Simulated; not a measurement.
The calculation used an electronic-structure code, DFT PBE, scalar-relativistic, plane waves, PAW, and for the lanthanide a 4f-in-core norm-conserving potential. Settings: cutoff 690 eV, Γ-centred meshes spaced at most about 0.3 Å⁻¹, and about 0.25 Å⁻¹ or finer for metals (2π included), Gaussian smearing. No spin polarisation in the final relaxations.

These are static total energies at zero pressure. All come from trial cells, and lower structures may exist.

**Question.** Order these relaxed structures of Li2Sm by energy, lowest first, with the energy over the lowest of them.
A. Space group P6/mmm (No. 191), hexagonal, a = 5.120 Å, c = 3.265 Å. Around Li lie 3 Li at 2.96 Å, 2 Li at 3.26 Å and 6 Sm at 3.38 Å; Sm is surrounded by 2 Sm at 3.26 Å and 12 Li at 3.38 Å.
B. Space group Fm-3m (No. 225), cubic, a = 7.230 Å. Around Li lie 4 Sm at 3.13 Å and 6 Li at 3.61 Å; Sm has 8 Li at 3.13 Å.
C. Space group P-3m1 (No. 164), trigonal, a = 3.375 Å, c = 7.931 Å. Li has 3 Li at 3.10 Å, 6 Li at 3.38 Å and 3 Sm at 3.38 Å; around Sm lie 6 Sm at 3.38 Å and 6 Li at 3.38 Å.
D. Space group P6_3/mmc (No. 194), hexagonal, a = 5.375 Å, c = 6.081 Å. Li on a site of symmetry -3m has 2 Li at 3.04 Å, 6 Li at 3.46 Å and 6 Sm at 3.46 Å; Li on a site of symmetry -6m2 is surrounded by 5 Sm at 3.04–3.10 Å and 6 Li at 3.46 Å; Sm has 5 Li at 3.04–3.10 Å, 6 Li at 3.46 Å and 6 Sm at 4.34 Å.

**Answer.** C (0 meV/atom), A (32 meV/atom), D (141 meV/atom), B (649 meV/atom). Forms: C Li and Sm ordered on fcc sites, P-3m1; A P6/mmm; D Ni2In type, P6_3/mmc; B fluorite type, Fm-3m. Counting all near atoms (those within 1.25 times the shortest distance at each site; a plus sign parts nearer from farther groups; a slash parts the counts of unlike sites): C has Li 12, Sm 12; A has Li 3+8, Sm 14; D has Li 5+6/2+12, Sm 5+6; B has Li 4+6, Sm 8. Even the lowest lies +0.11 eV/atom against the elements.

Cells relaxed within their symmetry can be saddle points. Some candidate types were left out of the draw beforehand, so a known form may be missing.

The lanthanide is trivalent by construction, without f bands, f moments or other valences. The reference runs of the other elements, and any phases without the lanthanide, used 420 eV, which shifts energies against them by under 10 meV/atom. The lanthanide's reference is the lowest of its hcp, dhcp and fcc cells.

Time and hardware: 4 of the runs behind this (PBE cell relaxation; inputs of 3 to 6 atoms) took 31 s to 2 min of wall time each, on one thread of Arm Neoverse V1. Launch command: `dft run input.yaml --threads 1 --pin off --max-ram 2560MiB --backend cpu --events-out ev --progress --plain --runs-dir out`. The hosts were shared, and the program was a development build.
